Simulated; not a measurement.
# MgSe: the band gap up the ladder of functionals

One table from this session's results is given with a row withheld; the runs are named, their logs left out.

Code: an electronic-structure code. PAW datasets, plane waves. Spin-unpolarised throughout; all numbers are computed.

## Starting point

The cell was relaxed beforehand with r2SCAN.

The symmetry is Fm-3m (No. 225, cubic); conventional cell a = 5.473 Å, 20.49 Å³ an atom. Near Mg stand 6 Se at 2.74 Å; near Se stand 6 Mg at 2.74 Å.

Coordinates:

```
Mg Se
1.0
     0.00000    2.73627    2.73627
     2.73627    0.00000    2.73627
     2.73627    2.73627    0.00000
Mg Se
1 1
Direct
  0.00000 0.00000 0.00000
  0.50000 0.50000 0.50000
```

The first run:

Input file input.yaml:

```yaml
crystal:
  lattice:
    - [0.0, 2.7362694449, 2.7362694449]
    - [2.7362694449, 0.0, 2.7362694449]
    - [2.7362694449, 2.7362694449, 0.0]
  atoms:
    - { symbol: Mg, position: [0.0, 0.0, 0.0] }
    - { symbol: Se, position: [0.5, 0.5, 0.5] }
kpoints:
  mp_grid: { grid: [8, 8, 8] }
  band_path:
    path:
      - [[0.0, 0.0, 0.0], [0.5, 2.32770023912e-36, 0.5], [0.625, 0.25, 0.625]]
      - [[0.375, 0.375, 0.75], [0.0, 0.0, 0.0], [0.5, 0.5, 0.5], [0.5, 0.25, 0.75], [0.5, 2.32770023912e-36, 0.5]]
    npoints: 10
hamiltonian:
  xc: pbe
scf:
  occupations: { method: fermi_dirac, width: 0.02 }
  n_extra_bands: 4
output:
  forces: true
  stress: true
  eigenvalues: true
  write_density: true
  write_potential: true
  elf: true
  volumetric_format: npy
```

Command:

```bash
> dft run input.yaml --threads 2 --pin off --max-ram 2211MiB --backend cpu --events-out ev --progress --plain --runs-dir out
```

Among the steps run: PBE bands along the symmetry lines; r2SCAN; HSE06 at the same geometry; PBE+SOC at the same geometry; G0W0 on PBE; PBE0.

One table of the session follows, with a row left open; its other results are not shown here.

| level | gap (eV) |
| --- | --- |
| PBE | 1.80 |
| r2SCAN | 2.48 |
| HSE06 | 2.66 |
| PBE+SOC | 1.67 |
| G0W0@PBE (122 empty bands) | 2.89 |
| PBE0 | ? |

Estimate the missing values for PBE0.

The run gave: gap (eV): 3.35. In the column «gap (eV)» it is the highest.

Meshes: PBE 8×8×8, r2SCAN 8×8×8, HSE06 6×6×6, PBE+SOC 8×8×8, PBE0 6×6×6

What this shows: The gap runs from 1.67 eV (PBE+SOC) to 3.35 eV (PBE0). PBE reaches 62 % of the G0W0@PBE value, and r2SCAN 86 %. PBE0 lies 0.69 eV above HSE06, which differs from it by screening the long-range exchange. G0W0 here is at a finite number of bands, screening cutoff and k mesh, not at the basis limit.

Limits of these values: Warnings in the runs' records: stress exchange threshold loose, stress scf threshold loose.

Timing: 6 timed runs behind this (inputs of 2 atoms) took 1.5 to 52 s of wall time each (median 7 s), on 2 threads of Arm Neoverse V1. Of these: PBE band structure, 1.5 s; r2SCAN single point, 2.2 s; PBE0 single point, 49 s; HSE06 single point, 52 s. This isn't a like-for-like benchmark. The hosts were shared, and the program was a development build.
